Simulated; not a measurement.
All numbers below come from DFT PBE, scalar-relativistic, plane waves, PAW. Settings: cutoff 420 eV, Γ-centred meshes spaced at most about 0.3 Å⁻¹, and about 0.25 Å⁻¹ or finer for metals (2π included), Gaussian smearing. No spin polarisation.

These are static total energies at zero pressure.

Two forms of Hf4N were relaxed alike.

A.

```
CELL_PARAMETERS angstrom
-2.86325 2.86325 2.86325
2.86325 -2.86325 2.86325
2.86325 2.86325 -2.86325
ATOMIC_POSITIONS crystal
Hf 0.50000 0.50000 0.50000
Hf 0.50000 0.00000 0.00000
Hf 0.00000 0.00000 0.50000
Hf 0.00000 0.50000 0.00000
N 0.00000 0.00000 0.00000
```

B.

```
CELL_PARAMETERS angstrom
0.00000 4.55719 4.55719
4.55719 0.00000 4.55719
4.55719 4.55719 0.00000
ATOMIC_POSITIONS crystal
Hf 0.39740 0.86753 0.86753
Hf 0.86753 0.39740 0.86753
Hf 0.86753 0.86753 0.39740
Hf 0.86753 0.86753 0.86753
N 0.00000 0.00000 0.00000
```

Question: Which is lower in energy, and by how much?

Answer: A is lower, by 1.04 eV/atom. A has space group Im-3m (No. 229), 18.8 Å³/atom and no gap on its mesh; B has space group F-43m (No. 216), 37.9 Å³/atom and no gap. Counting Hf atoms around N (those within 1.25 times the shortest such distance or 1.15 times the sum of covalent radii), A has N 8 and B has N 4. The denser one is the lower, and pressure would at first widen the difference. Even the lower one lies +0.28 eV/atom against the reference forms of the elements (uncorrected), so neither is stable at this level. In A, around Hf lie 2 N at 2.48 Å and 6 Hf at 2.86 Å; around N lie 8 Hf at 2.48 Å. In B, around Hf lie 1 N at 2.09 Å, 3 Hf at 3.03 Å and 3 Hf at 3.41 Å; around N lie 4 Hf at 2.09 Å. Both come from invented guesses. The lowest form computed isn't among them: it has space group I4/mmm (No. 139), 18.6 Å³/atom and lies 0.98 eV/atom below the best shown.

Spin–orbit coupling, which can matter for Hf, is left out. A magnetic state wasn't ruled out in cells without spin, among them Im-3m, F-43m. Cells relaxed within their symmetry can be saddle points. Some types were kept out of the candidates beforehand, so the set may lack a known form.
